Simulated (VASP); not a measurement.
# Cs: nudged elastic band

Cs, defect, 15 atoms in the cell. PBE, nudged elastic band; PAW potentials Cs_sv (PBE set).

Path: a Cs atom hops into a neighbouring Cs vacancy; Moving images: 1.

## Input

INCAR.step1:
```
ALGO = Normal ; EDIFF = 1E-6
EDIFFG = -0.02 ; ENCUT = 250
IBRION = 2 ; ISIF = 2
ISMEAR = 1 ; KPAR = 4
LASPH = True ; LCHARG = False
LREAL = False ; LWAVE = False
NELM = 100 ; NSW = 100
POTIM = 0.5 ; PREC = Normal
SIGMA = 0.1
```

INCAR.step3, as INCAR.step1 but for:
```
- EDIFFG = -0.02
- IBRION = 2
- ISIF = 2
- POTIM = 0.5
+ EDIFFG = -0.05
+ IBRION = 1
+ IMAGES = 1
+ POTIM = 0.3
+ SPRING = -5
```

KPOINTS:
```
k-points
0
Gamma
  2 2 2
```

00/POSCAR:
```
Cs
1.0
   12.5138602456      0.0000000000      0.0000000000
    0.0000000000     12.5138602456      0.0000000000
    0.0000000000      0.0000000000     12.5138602456
Cs
15
Direct
    0.5000000000      0.0000000000      0.0000000000
    0.0000000000      0.5000000000      0.0000000000
    0.0000000000      0.0000000000      0.5000000000
    0.2500000000      0.2500000000      0.2500000000
    0.5000000000      0.5000000000      0.0000000000
    0.5000000000      0.0000000000      0.5000000000
    0.7500000000      0.2500000000      0.2500000000
    0.0000000000      0.5000000000      0.5000000000
    0.2500000000      0.7500000000      0.2500000000
    0.2500000000      0.2500000000      0.7500000000
    0.5000000000      0.5000000000      0.5000000000
    0.7500000000      0.7500000000      0.2500000000
    0.7500000000      0.2500000000      0.7500000000
    0.2500000000      0.7500000000      0.7500000000
    0.7500000000      0.7500000000      0.7500000000
```

01/POSCAR:
```
Cs
1.0
   12.5138602456      0.0000000000      0.0000000000
    0.0000000000     12.5138602456      0.0000000000
    0.0000000000      0.0000000000     12.5138602456
Cs
15
Direct
    0.5083333333      0.0083333333      0.0083333333
    0.0083333333      0.5083333333      0.0083333333
    0.0083333333      0.0083333333      0.5083333333
    0.1333333333      0.1333333333      0.1333333333
    0.5083333333      0.5083333333      0.0083333333
    0.5083333333      0.0083333333      0.5083333333
    0.7583333333      0.2583333333      0.2583333333
    0.0083333333      0.5083333333      0.5083333333
    0.2583333333      0.7583333333      0.2583333333
    0.2583333333      0.2583333333      0.7583333333
    0.5083333333      0.5083333333      0.5083333333
    0.7583333333      0.7583333333      0.2583333333
    0.7583333333      0.2583333333      0.7583333333
    0.2583333333      0.7583333333      0.7583333333
    0.7583333333      0.7583333333      0.7583333333
```

02/POSCAR:
```
Cs
1.0
   12.5138602456      0.0000000000      0.0000000000
    0.0000000000     12.5138602456      0.0000000000
    0.0000000000      0.0000000000     12.5138602456
Cs
15
Direct
    0.5166666667      0.0166666667      0.0166666667
    0.0166666667      0.5166666667      0.0166666667
    0.0166666667      0.0166666667      0.5166666667
    0.0166666667      0.0166666667      0.0166666667
    0.5166666667      0.5166666667      0.0166666667
    0.5166666667      0.0166666667      0.5166666667
    0.7666666667      0.2666666667      0.2666666667
    0.0166666667      0.5166666667      0.5166666667
    0.2666666667      0.7666666667      0.2666666667
    0.2666666667      0.2666666667      0.7666666667
    0.5166666667      0.5166666667      0.5166666667
    0.7666666667      0.7666666667      0.2666666667
    0.7666666667      0.2666666667      0.7666666667
    0.2666666667      0.7666666667      0.7666666667
    0.7666666667      0.7666666667      0.7666666667
```

POSCAR.step1:
```
Cs
1.0
   12.5138602456      0.0000000000      0.0000000000
    0.0000000000     12.5138602456      0.0000000000
    0.0000000000      0.0000000000     12.5138602456
Cs
15
Direct
    0.5000000000      0.0000000000      0.0000000000
    0.0000000000      0.5000000000      0.0000000000
    0.0000000000      0.0000000000      0.5000000000
    0.2500000000      0.2500000000      0.2500000000
    0.5000000000      0.5000000000      0.0000000000
    0.5000000000      0.0000000000      0.5000000000
    0.7500000000      0.2500000000      0.2500000000
    0.0000000000      0.5000000000      0.5000000000
    0.2500000000      0.7500000000      0.2500000000
    0.2500000000      0.2500000000      0.7500000000
    0.5000000000      0.5000000000      0.5000000000
    0.7500000000      0.7500000000      0.2500000000
    0.7500000000      0.2500000000      0.7500000000
    0.2500000000      0.7500000000      0.7500000000
    0.7500000000      0.7500000000      0.7500000000
```

POSCAR.step2:
```
Cs
1.0
   12.5138602456      0.0000000000      0.0000000000
    0.0000000000     12.5138602456      0.0000000000
    0.0000000000      0.0000000000     12.5138602456
Cs
15
Direct
    0.5000000000      0.0000000000      0.0000000000
    0.0000000000      0.5000000000      0.0000000000
    0.0000000000      0.0000000000      0.5000000000
    0.0000000000      0.0000000000      0.0000000000
    0.5000000000      0.5000000000      0.0000000000
    0.5000000000      0.0000000000      0.5000000000
    0.7500000000      0.2500000000      0.2500000000
    0.0000000000      0.5000000000      0.5000000000
    0.2500000000      0.7500000000      0.2500000000
    0.2500000000      0.2500000000      0.7500000000
    0.5000000000      0.5000000000      0.5000000000
    0.7500000000      0.7500000000      0.2500000000
    0.7500000000      0.2500000000      0.7500000000
    0.2500000000      0.7500000000      0.7500000000
    0.7500000000      0.7500000000      0.7500000000
```

Commands (each step's output is kept before the next begins):
```
cat potpaw_PBE.64/Cs_sv/POTCAR > POTCAR
cp INCAR.step1 INCAR
cp POSCAR.step1 POSCAR
mpirun -np 8 vasp_std > vasp.out
cp POSCAR.step2 POSCAR
mpirun -np 8 vasp_std > vasp.out
# 00 and 02 hold the relaxed ends; the images between are interpolated (pair-distance (IDPP))
cp INCAR.step3 INCAR
mpirun -np 8 vasp_std > vasp.out
```

## Result

- Barrier (eV): 0.090
- Barrier of the reverse step (eV): 0.090
- Energy of the second end over the first (eV): 0.000
- Top of the path (share of its length): 0.50
- Length of the path (Å): 5.23
- Steps of the band: 1
- Ionic steps, all stages: 3
- Electronic steps, all stages: 45

Energy along the relaxed band:

| Image | Distance along the path (Å) | Energy above the first end (eV) | Slope along the path (eV/Å) | Largest force across the path (eV/Å) |
|---|---|---|---|---|
| 0 | 0.000 | 0.000 | relaxed end |  |
| 1 | 2.618 | 0.090 | 0.000 | 0.036 |
| 2 | 5.235 | -0.000 | relaxed end |  |

The cell is Cs (16 atoms) with one Cs atom missing.

The two ends have the same energy within 0.01 eV.

Limits: the cell holds 15 atoms, so the vacancy or interstitial meets its own images and the barrier isn't that of a lone defect; the middle image stays on the straight, symmetric line between the sites; a way around it wasn't tried; a single image in the middle can't show two humps with a dip between them, and says nothing of the springs; the first guess already met the force threshold, so the band hardly moved.

VASP 6.6.1 took 124 s on 8 cores (Intel Xeon Platinum 8375C @ 2.90GHz (Ice Lake)), a shared host.
